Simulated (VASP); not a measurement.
# TlCl: screened Coulomb integrals of an active space by constrained RPA

TlCl, molecule in box, 2 atoms in the cell.

| Functional | Target states | Screened Coulomb integral, mean over all pairs of target states (eV) | Bare Coulomb integral, mean over all pairs (eV) | Time (s) |
|---|---|---|---|---|
| LDA | HOMO-1 to LUMO+1 | 5.71 | 8.77 | 14 |
| PBE | HOMO-1 to LUMO+1 | 5.73 | 8.76 | 16 |
| r2SCAN | HOMO-1 to LUMO+1 | 6.00 | 8.77 | 44 |
| PBE0 | HOMO-2 to LUMO+1 | 6.41 | 8.74 | 27 |
| HSE06 | HOMO-2 to LUMO+1 | 6.14 | 8.74 | 47 |

Limits: bands 10 and 11 have equal energies; bands 12 and 13 have equal energies, and equal levels are mixed arbitrarily, so single integrals with them aren't fixed; the molecule sits in a small periodic box, whose images bear on all the integrals, and no larger one was tried.

## Input of the first row

INCAR.step1:
```
ENCUT = 350
PREC = Accurate
ISMEAR = -1
SIGMA = 0.02
LASPH = True
EDIFF = 1E-7
GGA = CA
ALGO = Normal
NELM = 150
LWAVE = True
LCHARG = False
```

INCAR.step2, as INCAR.step1 but for:
```
- ALGO = Normal
- NELM = 150
+ ALGO = Exact
+ NELM = 1
+ NBANDS = 131
+ LOPTICS = True
```

INCAR.step3:
```
ENCUT = 350
PREC = Accurate
ISMEAR = -1
SIGMA = 0.02
LASPH = True
GGA = CA
ALGO = CRPA
NBANDS = 132
ENCUTGW = 90
PRECFOCK = Fast
LOCALIZED_BASIS = BLOCH
LWAVE = False
LCHARG = False
NCRPA_BANDS = 10 11 12 13
NTARGET_STATES = 10 11 12 13
```

KPOINTS:
```
k-points
0
Gamma
  1 1 1
```

POSCAR:
```
TlCl
1.0
    5.0000000000      0.0000000000      0.0000000000
    0.0000000000      5.0000000000      0.0000000000
    0.0000000000      0.0000000000      7.4800000000
Cl Tl
1 1
Direct
    0.5000000000      0.5000000000      0.3339020100
    0.5000000000      0.5000000000      0.6660979900
```

Commands (each step's output is kept before the next begins):
```
cat potpaw_LDA.64/Cl_GW/POTCAR potpaw_LDA.64/Tl_d_GW/POTCAR > POTCAR
cp INCAR.step1 INCAR
mpirun -np 4 vasp_std > vasp.out
cp INCAR.step2 INCAR
mpirun -np 4 vasp_std > vasp.out
cp INCAR.step3 INCAR
mpirun -np 4 vasp_std > vasp.out
```

Changes of the last row against the first:
```
(step 1)
- GGA = CA
+ GGA = PE
+ LHFCALC = True
+ HFSCREEN = 0.2
(step 2)
- GGA = CA
+ GGA = PE
+ LHFCALC = True
+ HFSCREEN = 0.2
(step 3)
- GGA = CA
- NCRPA_BANDS = 10 11 12 13
- NTARGET_STATES = 10 11 12 13
+ GGA = PE
+ LHFCALC = True
+ HFSCREEN = 0.2
+ NCRPA_BANDS = 9 10 11 12 13
+ NTARGET_STATES = 9 10 11 12 13
- cat potpaw_LDA.64/Cl_GW/POTCAR potpaw_LDA.64/Tl_d_GW/POTCAR > POTCAR
+ cat potpaw_PBE.64/Cl_GW/POTCAR potpaw_PBE.64/Tl_d_GW/POTCAR > POTCAR
```

VASP 6.6.1 took 14 s on 4 cores (AMD EPYC 9R45 (Zen 5)), a shared host.
